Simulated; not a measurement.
# TiSe2 (CdI2 type): response to moved atoms and strain

How does TiSe2 (CdI2 type) push back when it is distorted? Each run changes the relaxed cell in one way.

Computed with an electronic-structure code (DFT r²SCAN, scalar-relativistic, plane waves, PAW, unless a step's input says otherwise).

### 1 The structure to begin with

It takes space group P-3m1 (No. 164, trigonal). The conventional cell has a = 3.561 Å, b = 3.561 Å, c = 6.331 Å, α = 90.00°, β = 90.00°, γ = 120.00°. Ti (site symmetry -3m) is surrounded by 6 Se at 2.56 Å. Se (site symmetry 3m) is surrounded by 3 Ti at 2.56 Å.

Coordinates:

```xyz
3
Lattice="3.5607 0.0000 0.0000 -1.7804 3.0837 0.0000 0.0000 0.0000 6.3309" Properties=species:S:1:pos:R:3 pbc="T T T"
Ti    0.0000    0.0000    0.0000
Se    0.0000    2.0558    1.5188
Se    1.7804    1.0279    4.8121
```

This cell comes from an earlier session at r²SCAN: 23.172 Å³/atom at -0.08 GPa, on a 12×12×6 mesh.

The changes: atom 3 (Se) moved 0.02 Å along y; strain e4 = +0.03, atoms carried along; all atoms moved at random (σ = 0.06 Å), cell strained at random (1 %).

### 2 Atom 3 (Se) moved 0.02 Å along y

The input, input.yaml:

```yaml
crystal:
  lattice:
    - [3.5607489895, 0.0, 0.0]
    - [-1.7803744948, 3.0836990814, 0.0]
    - [0.0, 0.0, 6.3309198172]
  atoms:
    - { symbol: Ti, position: [0.0, 0.0, 0.0] }
    - { symbol: Se, position: [0.3333333333, 0.6666666667, 0.2398975843] }
    - { symbol: Se, position: [0.6699095252, 0.3398190505, 0.7601024157] }
basis:
  ecutwfc: 500
  ecutrho_ratio: 4
kpoints:
  mp_grid: { grid: [12, 12, 6] }
hamiltonian:
  xc: r2scan
scf:
  occupations: { method: gaussian, width: 0.05 }
output:
  forces: true
  stress: true
  eigenvalues: true
  write_density: true
  write_potential: true
  elf: true
  volumetric_format: npy
```

On the command line:

```
dft run input.yaml --threads 4 --pin off --max-ram 7168MiB --backend cpu --events-out ev --progress --plain --runs-dir out
```

The program printed:

```text
Warning: RAYON_NUM_THREADS=4 ignored (pool sized by the plan → 4); use --threads N
Engine: dft, x86_64-unknown-linux-gnu
Pseudopotentials: kind: paw
Pseudopotential: Ti, paw, valence charge 12, recommended cutoff 500 eV (meta_gga), Ti.paw
Pseudopotential: Se, paw, valence charge 16, recommended cutoff 500 eV (meta_gga), Se.paw
Functional definition: r2SCAN
  parameter k0 = 0.174
  parameter k1 = 0.065
  parameter a1 = 4.9479
  exchange = r2scan_x(k0 = k0, k1 = k1, a1 = a1)
  correlation = r2scan_c
Crystal: 3 atoms, lattice volume = 69.515 Å³
Basis set: ecut = 500 eV, 1775 PW (Γ), exchange–correlation on 108×108×192 points (64 copies of the dense FFT grid, shifted against one another)
Bands: 27, of which v1, the nominal top of the filled ones, is band 22 counted from 1 (21 counted from 0)
Symmetry: 2 space group operations
Space group: Cm (ITA 8), of the structure as read, at distance tolerance 4.1e-5 Å
k-points: 242 of 864 (time reversal used)
Non-local potential: Ti, projectors of the file, l = 0: 3, l = 1: 2, l = 2: 3, l = 3: 1
Non-local potential: Se, projectors of the file, l = 0: 2, l = 1: 2, l = 2: 3, l = 3: 1
PAW form: soft (Blöchl's): semilocal exchange-correlation on the pseudo side does not see the compensation charge
PAW frozen core: Ti, regenerated for the run's functional (the file was generated under x = pbe(κ = 0.804, μ = 0.2195149727645171), c = pbe(β = 0.06672455060314922))
PAW frozen core: Se, regenerated for the run's functional (the file was generated under x = pbe(κ = 0.804, μ = 0.2195149727645171), c = pbe(β = 0.06672455060314922))
PAW one-centre angular grid: Ti, 590 points (default); XC on 160 Gauss nodes
PAW one-centre angular grid: Se, 590 points (default); XC on 160 Gauss nodes
Initial density: superposition of atomic densities (neutral atoms: chi_scale 0, normalization atom), corrected by the library's trained network
Initial wavefunctions: pseudopotential atomic-orbital guess
Functional: x = r2scan, c = r2scan; τ floored in thin density (d = 2e-4 eV/Å³)
SCF iter   1: F=—  HF=-13464.603239 eV  |F-HF|=—  |Δ(HF+E_count)|=         —  Δρ=2.64e-2  dr2=9.88e-1  dr2_τ=3.92e-2  ethr=1.77e-3  ⟨swp⟩=5.7  Hψ=24726  notcnv=0
preconditioner: auto → Resta (q_TF=auto, 2.528 Å⁻¹)  ε∞=6.2  [insulator: Δε(μ)=0.066 eV  Ē_g=7.820 eV  σ=0.050 eV  W_gap=0.65  n_scr=22 (ndim 8)  ℏωp=17.8 eV  f_vac=0.093  D(μ)=0.09/eV (n_scr^D=0)  ε∞_Penn≈6.2]
SCF iter   2: F=—  HF=-13464.584556 eV  |F-HF|=—  |Δ(HF+E_count)|=   1.87e-2  Δρ=2.14e-2  dr2=5.03e-1  dr2_τ=4.83e-2  ethr=1.77e-3  ⟨swp⟩=2.6  Hψ=12712  notcnv=0  defer=224
preconditioner: auto → LDOS  [metal: Δε(μ)=0.013 eV  Ē_g=7.168 eV  σ=0.050 eV  W_gap=0.15  n_scr=22 (ndim 8)  ℏωp=17.8 eV  f_vac=0.098  D(μ)=0.60/eV (n_scr^D=2)  β→1.0]
SCF iter   3: F=—  HF=-13464.533212 eV  |F-HF|=—  |Δ(HF+E_count)|=   5.13e-2  Δρ=2.10e-3  dr2=4.05e-3  dr2_τ=1.31e-4  ethr=1.14e-3  ⟨swp⟩=2.0  Hψ=8120  notcnv=0  defer=224
SCF iter   4: F=—  HF=-13464.534065 eV  |F-HF|=—  |Δ(HF+E_count)|=   8.52e-4  Δρ=8.24e-4  dr2=6.43e-4  dr2_τ=1.65e-5  ethr=9.21e-6  ⟨swp⟩=2.0  Hψ=9114  notcnv=0  defer=224
SCF iter   5: F=—  HF=-13464.533946 eV  |F-HF|=—  |Δ(HF+E_count)|=   1.19e-4  Δρ=4.06e-4  dr2=2.50e-4  dr2_τ=2.72e-6  ethr=1.46e-6  ⟨swp⟩=2.0  Hψ=7907  notcnv=0  defer=224
SCF iter   6: F=—  HF=-13464.533919 eV  |F-HF|=—  |Δ(HF+E_count)|=   2.65e-5  Δρ=4.19e-5  dr2=2.66e-6  dr2_τ=1.04e-7  ethr=5.67e-7  ⟨swp⟩=2.0  Hψ=6964  notcnv=0  defer=224
SCF iter   7: F=—  HF=-13464.533919 eV  |F-HF|=—  |Δ(HF+E_count)|=   5.91e-7  Δρ=2.05e-5  dr2=5.25e-7  dr2_τ=1.32e-8  ethr=6.04e-9  ⟨swp⟩=3.0  Hψ=11876  notcnv=0  defer=224
SCF iter   8: F=-13464.533919 eV  HF=-13464.533919 eV  |F-HF|=1.27e-8  |Δ(HF+E_count)|=   2.29e-8  Δρ=3.70e-6  dr2=1.62e-8  dr2_τ=4.43e-10  ethr=2.27e-10  ⟨swp⟩=11.0  Hψ=40785  notcnv=0
SCF 1 converged in 8 iterations: F = -13464.533919 eV  dr2 = 1.62e-8
SCF converged after 8 iterations
Free energy (F): -13464.533919 eV
Harris-Foulkes:  -13464.533919 eV  (|F-HF|=1.27e-8)
Internal energy: -13464.533293 eV  (E = F + TS)
E sigma→0 (E₀):  -13464.533606 eV
Entropy (-TS):   -0.000626 eV (-0.209 meV/atom)
Fermi energy:    8.602973 eV
--- Per-component energies (eV) ---
  E_band       = -1005.417494
  E_kinetic    = 509.523482
  E_local      = -6218.162061  (includes V_loc(G=0)·N_el)
  E_nonlocal   = -1185.480306
  E_hartree    = 2989.265957
  E_xc         = -290.739812
  E_vxc        = -345.695402  (∫ρ·V_xc dr)
  E_paw        = -4905.150804  (= ΣΔE_a)
  E_vpaw       = 236.425045  (= ΣTr[D̂ρ^β])
  E_aug_tail   = -0.000333  (compensation charges beyond the density's cutoff)
  E_vtau       = 19.443029  (kinetic-family band-sum trace: ∫τ·v_τ [+ j·A + Jᵃ·Aᵃ] dr)
  E_ewald      = -4360.006419
  E_core_change = -3.782998  (= ΣΔE_core)
  E_smearing   = -0.000626  (= −TS)
  E_closure    = -0.000000  (closes the sum)
  Σ components = -13464.533919   (vs F -13464.533919, Δ=0.00e0)
--- Forces (eV/Å), atoms counted from 1 ---
  atom   1  Ti    -0.00000000     0.02881286     0.00262357
  atom   2  Se    -0.00000000     0.04475347    -0.00144800
  atom   3  Se     0.00000000    -0.07356906    -0.00116048
  max |Σ_I F_I| component: 1.51e-5 eV/Å
--- Stress (GPa, compression-positive) ---
       -0.192484      -0.000000      -0.000000
       -0.000000       0.015842       0.397393
       -0.000000       0.397388      -0.041234
  P = ⅓ Tr σ = -0.0726 GPa (-0.726 kbar)
--- Band table (eV; the first three rows and the last of 242) ---
  k-point 0: bands = ["-51.6928", "-39.5371", "-39.5362", "-39.5361", "-39.5357", "-39.5217", "-39.5217", "-39.5212", "-39.5209", "-39.5131", "-39.5126", "-26.8484", "-26.8340", "-26.8329", "-5.8577", "-4.5705", "3.3037", "5.9424", "5.9601", "8.2122", "8.8122", "8.8329", "9.0180", "9.0271", "9.3605", "11.9771", "12.0150"]
  k-point 1: bands = ["-51.6928", "-39.5371", "-39.5362", "-39.5361", "-39.5356", "-39.5217", "-39.5217", "-39.5212", "-39.5210", "-39.5131", "-39.5126", "-26.8485", "-26.8340", "-26.8329", "-5.8164", "-4.6383", "3.5051", "5.9484", "5.9667", "7.6705", "8.7868", "8.8049", "9.0162", "9.0251", "9.5744", "12.0200", "12.0559"]
  k-point 2: bands = ["-51.6928", "-39.5371", "-39.5362", "-39.5361", "-39.5356", "-39.5217", "-39.5216", "-39.5213", "-39.5210", "-39.5130", "-39.5127", "-26.8485", "-26.8340", "-26.8329", "-5.7179", "-4.7885", "4.0202", "5.9602", "5.9800", "6.7291", "8.7367", "8.7503", "9.0123", "9.0211", "9.7755", "12.1055", "12.1376"]
  k-point 241: bands = ["-51.6863", "-39.5365", "-39.5355", "-39.5346", "-39.5343", "-39.5221", "-39.5218", "-39.5214", "-39.5213", "-39.5120", "-39.5118", "-26.9019", "-26.8686", "-26.8285", "-4.3428", "-4.2665", "3.9967", "4.1292", "5.4166", "5.7359", "6.0794", "6.5686", "9.5671", "9.7902", "10.1225", "11.3013", "11.9723"]
```

Wall time 19 s (4 threads of AMD EPYC 7R43 (Zen 3), shared host); peak memory 0.87 GiB.

Read off: volume 23.172 Å³/atom, pressure -0.07 GPa, no gap.

Forces on the atoms, as numbers:

| atom | x (eV/Å) | y (eV/Å) | z (eV/Å) |
| --- | --- | --- | --- |
| Ti1 | 0.000 | 0.029 | 0.003 |
| Se2 | 0.000 | 0.045 | -0.001 |
| Se3 | 0.000 | -0.074 | -0.001 |

Axes a, b and c in the maps are those of this run's conventional cell (a, b, c = 6.167, 3.561, 6.331 Å).

Density in a lattice plane of the grid's cell (edges 6.17 and 6.33 Å, at 0.000 of the third edge), which holds Ti and Se.

Values in e/Å³, 12 rows by 12 columns:
```
 4.70  1.69  0.17  0.08  0.07  0.09  0.21  0.45  0.59  0.50  0.40  1.89
 0.22  0.18  0.13  0.08  0.06  0.10  0.38  1.85  8.29  2.06  0.55  0.26
 0.08  0.10  0.11  0.07  0.04  0.10  0.44  5.38 39.83  5.98  0.58  0.15
 0.04  0.05  0.06  0.04  0.03  0.06  0.26  1.16  3.82  1.26  0.32  0.08
 0.02  0.02  0.03  0.02  0.02  0.03  0.09  0.25  0.38  0.26  0.10  0.03
 0.01  0.01  0.03  0.05  0.06  0.05  0.04  0.05  0.06  0.05  0.03  0.01
 0.02  0.03  0.09  0.25  0.38  0.25  0.09  0.03  0.02  0.02  0.03  0.02
 0.04  0.08  0.30  1.18  3.83  1.24  0.27  0.06  0.03  0.04  0.06  0.05
 0.08  0.15  0.54  5.25 39.99  6.14  0.47  0.10  0.04  0.07  0.11  0.10
 0.22  0.25  0.52  1.89  8.31  2.02  0.40  0.11  0.06  0.08  0.13  0.18
 4.70  1.89  0.39  0.49  0.59  0.46  0.22  0.10  0.07  0.08  0.17  1.69
10.09  5.03  0.30  0.15  0.15  0.15  0.14  0.15  0.15  0.16  0.30  5.03
```
Columns run along the first of these edges and rows up along the second, over one cell in 12 and 12 even steps from the bottom left corner. Atoms in the plane (fractional): Ti at (0.00, 0.00), Se at (0.33, 0.24), Se at (0.67, 0.76).

ELF in the same plane.

Values, 12 rows by 12 columns:
```
0.55 0.46 0.05 0.08 0.08 0.15 0.53 0.71 0.70 0.72 0.36 0.56
0.05 0.07 0.13 0.09 0.04 0.24 0.72 0.71 0.46 0.72 0.76 0.19
0.07 0.12 0.12 0.06 0.03 0.25 0.74 0.61 0.12 0.59 0.80 0.43
0.05 0.06 0.06 0.03 0.02 0.15 0.73 0.83 0.75 0.83 0.77 0.29
0.01 0.02 0.02 0.02 0.01 0.03 0.41 0.80 0.85 0.81 0.56 0.09
0.00 0.01 0.04 0.19 0.35 0.15 0.03 0.14 0.35 0.19 0.04 0.01
0.01 0.08 0.54 0.81 0.85 0.80 0.44 0.04 0.01 0.02 0.02 0.02
0.05 0.27 0.76 0.83 0.75 0.82 0.74 0.17 0.02 0.03 0.06 0.06
0.07 0.41 0.80 0.61 0.12 0.58 0.74 0.27 0.03 0.06 0.12 0.12
0.05 0.18 0.75 0.73 0.45 0.70 0.72 0.26 0.04 0.08 0.12 0.07
0.55 0.56 0.34 0.72 0.70 0.71 0.55 0.16 0.08 0.08 0.05 0.46
0.00 0.58 0.10 0.31 0.43 0.35 0.23 0.34 0.43 0.31 0.10 0.58
```
Columns run along the first of these edges and rows up along the second, over one cell in 12 and 12 even steps from the bottom left corner. Atoms in the plane (fractional): Ti at (0.00, 0.00), Se at (0.33, 0.24), Se at (0.67, 0.76).

Both are smooth fields of the valence electrons: close to the nuclei they are not physical.

Outside the cores ELF peaks at 0.87 beside Se, off the lines to its neighbours, 0.9 Å from Se.

### 3 Strain e4 = +0.03, atoms carried along

The input, input.yaml:

```yaml
crystal:
  lattice:
    - [3.5607489895, 0.0, 0.0]
    - [-1.7803744948, 3.0836990814, 0.0462554862]
    - [0.0, 0.0949637973, 6.3309198172]
  atoms:
    - { symbol: Ti, position: [0.0, 0.0, 0.0] }
    - { symbol: Se, position: [0.3333333333, 0.6666666667, 0.2398975843] }
    - { symbol: Se, position: [0.6666666667, 0.3333333333, 0.7601024157] }
basis:
  ecutwfc: 500
  ecutrho_ratio: 4
kpoints:
  mp_grid: { grid: [12, 12, 6] }
hamiltonian:
  xc: r2scan
scf:
  occupations: { method: gaussian, width: 0.05 }
output:
  forces: true
  stress: true
  eigenvalues: true
```

On the command line:

```
dft run input.yaml --threads 4 --pin off --max-ram 7168MiB --backend cpu --events-out ev --progress --plain --runs-dir out
```

The program printed, cut to the lines that bear on the results:

```text
Warning: RAYON_NUM_THREADS=4 ignored (pool sized by the plan → 4); use --threads N
[...]
[... 4 set-up lines as earlier in the session ...]
[...]
Crystal: 3 atoms, lattice volume = 69.500 Å³
Basis set: ecut = 500 eV, 1783 PW (Γ), exchange–correlation on 108×108×192 points (64 copies of the dense FFT grid, shifted against one another)
Bands: 27, of which v1, the nominal top of the filled ones, is band 22 counted from 1 (21 counted from 0)
Symmetry: 4 space group operations
Space group: C2/m (ITA 12), of the structure as read, at distance tolerance 4.1e-5 Å
k-points: 242 of 864
[...]
SCF iter   1: F=—  HF=-13464.591532 eV  |F-HF|=—  |Δ(HF+E_count)|=         —  Δρ=2.64e-2  dr2=9.86e-1  dr2_τ=3.92e-2  ethr=1.77e-3  ⟨swp⟩=5.7  Hψ=24714  notcnv=0
[...]
SCF iter   7: F=-13464.522414 eV  HF=-13464.522414 eV  |F-HF|=5.82e-8  |Δ(HF+E_count)|=   3.90e-7  Δρ=7.26e-6  dr2=6.59e-8  dr2_τ=1.32e-9  ethr=2.27e-10  ⟨swp⟩=8.8  Hψ=28712  notcnv=0
[...]
SCF converged after 7 iterations
Free energy (F): -13464.522414 eV
[...]
E sigma→0 (E₀):  -13464.522150 eV
Entropy (-TS):   -0.000528 eV (-0.176 meV/atom)
Fermi energy:    8.604725 eV
[...]
--- Forces (eV/Å), atoms counted from 1 ---
  atom   1  Ti     0.00000000     0.00000000     0.00000000
  atom   2  Se     0.00000000    -0.24670367     0.01646109
  atom   3  Se    -0.00000000     0.24670367    -0.01646109
[...]
--- Stress (GPa, compression-positive) ---
        0.470023       0.000000       0.000000
        0.000000      -0.496267      -1.862055
        0.000000      -1.862059       0.072635
  P = ⅓ Tr σ = 0.0155 GPa (0.155 kbar)
--- Band table (eV; the first three rows and the last of 242) ---
[... band rows left out ...]
[...]
```

Wall time 8.8 s (4 threads of AMD EPYC 7R43 (Zen 3), shared host); peak memory 0.9 GiB.

Read off: volume 23.167 Å³/atom, pressure 0.02 GPa, a metal on this mesh.

Forces on the atoms, as numbers:

| atom | x (eV/Å) | y (eV/Å) | z (eV/Å) |
| --- | --- | --- | --- |
| Se2 | 0.000 | -0.247 | 0.016 |
| Se3 | 0.000 | 0.247 | -0.016 |

### 4 All atoms moved at random (σ = 0.06 Å), cell strained at random (1 %)

The input, input.yaml:

```yaml
crystal:
  lattice:
    - [3.496742992, -0.0010592979, -0.0109941092]
    - [-1.7492888749, 3.0696555053, 0.0362043079]
    - [-0.0195472424, 0.0630428434, 6.4437711039]
  atoms:
    - { symbol: Ti, position: [-0.008795562, -0.0120340546, -0.0028795482] }
    - { symbol: Se, position: [0.3445659554, 0.664518612, 0.2356316071] }
    - { symbol: Se, position: [0.6642296067, 0.3475154427, 0.7672479411] }
basis:
  ecutwfc: 500
  ecutrho_ratio: 4
kpoints:
  mp_grid: { grid: [12, 12, 6] }
hamiltonian:
  xc: r2scan
scf:
  occupations: { method: gaussian, width: 0.05 }
output:
  forces: true
  stress: true
  eigenvalues: true
```

On the command line:

```
dft run input.yaml --threads 4 --pin off --max-ram 7168MiB --backend cpu --events-out ev --progress --plain --runs-dir out
```

The program printed, cut to the lines that bear on the results:

```text
Warning: RAYON_NUM_THREADS=4 ignored (pool sized by the plan → 4); use --threads N
[...]
[... 4 set-up lines as earlier in the session ...]
[...]
Crystal: 3 atoms, lattice volume = 69.147 Å³
Basis set: ecut = 500 eV, 1771 PW (Γ), exchange–correlation on 108×108×192 points (64 copies of the dense FFT grid, shifted against one another)
Bands: 27, of which v1, the nominal top of the filled ones, is band 22 counted from 1 (21 counted from 0)
Symmetry: 1 space group operations
Space group: P1 (ITA 1), of the structure as read, at distance tolerance 4.1e-5 Å
k-points: 436 of 864 (time reversal used)
[...]
SCF iter   1: F=—  HF=-13464.556966 eV  |F-HF|=—  |Δ(HF+E_count)|=         —  Δρ=2.55e-2  dr2=9.14e-1  dr2_τ=3.77e-2  ethr=1.77e-3  ⟨swp⟩=5.7  Hψ=44428  notcnv=0
[...]
SCF iter   8: F=-13464.499588 eV  HF=-13464.499588 eV  |F-HF|=6.72e-9  |Δ(HF+E_count)|=   5.50e-8  Δρ=3.40e-6  dr2=1.39e-8  dr2_τ=3.34e-10  ethr=2.27e-10  ⟨swp⟩=8.9  Hψ=45984  notcnv=0
[...]
SCF converged after 8 iterations
Free energy (F): -13464.499588 eV
[...]
E sigma→0 (E₀):  -13464.499306 eV
Entropy (-TS):   -0.000565 eV (-0.188 meV/atom)
Fermi energy:    8.675625 eV
[...]
--- Forces (eV/Å), atoms counted from 1 ---
  atom   1  Ti     0.05095764     0.18117751     0.32433041
  atom   2  Se    -0.21356628    -0.12948388     0.18952856
  atom   3  Se     0.16258356    -0.05172575    -0.51381078
[...]
--- Stress (GPa, compression-positive) ---
        3.308950       0.400199      -1.249071
        0.400198       1.998402      -0.366052
       -1.249068      -0.366056       2.110005
  P = ⅓ Tr σ = 2.4725 GPa (24.725 kbar)
--- Band table (eV; the first three rows and the last of 436) ---
[... band rows left out ...]
[...]
```

It took 28 s on 4 threads of AMD EPYC 7R43 (Zen 3), shared host; peak memory 1.1 GiB.

Result: volume 23.049 Å³/atom, pressure 2.47 GPa, metallic.

Forces on the atoms, as numbers:

| atom | x (eV/Å) | y (eV/Å) | z (eV/Å) |
| --- | --- | --- | --- |
| Ti1 | 0.051 | 0.181 | 0.324 |
| Se2 | -0.214 | -0.129 | 0.190 |
| Se3 | 0.163 | -0.052 | -0.514 |

### 5 The distortions side by side

| change | change of free energy (meV/atom) | largest force (eV/Å) | largest change of stress (GPa) |
| --- | --- | --- | --- |
| atom 3 (Se) moved 0.02 Å along y | 0.24 | 0.074 | 0.40 |
| strain e4 = +0.03, atoms carried along | 4.08 | 0.247 | 1.86 |
| all atoms moved at random (σ = 0.06 Å), cell strained at random (1 %) | 11.69 | 0.541 | 3.40 |

Moving atom 3 by 0.02 Å meets a restoring force of 0.074 eV/Å along the move, a force constant of about 3.7 eV/Å². The strain e4 = +0.03 changes that stress component by -1.86 GPa (compression positive), a ratio of 62 GPa; that is a secant over a finite strain with the atoms carried along, not the elastic constant. No change lowers the energy by more than 0.5 meV/atom; other distortions weren't tried. No dispersion term is included, so distances between weakly bound layers or units are the least certain numbers.
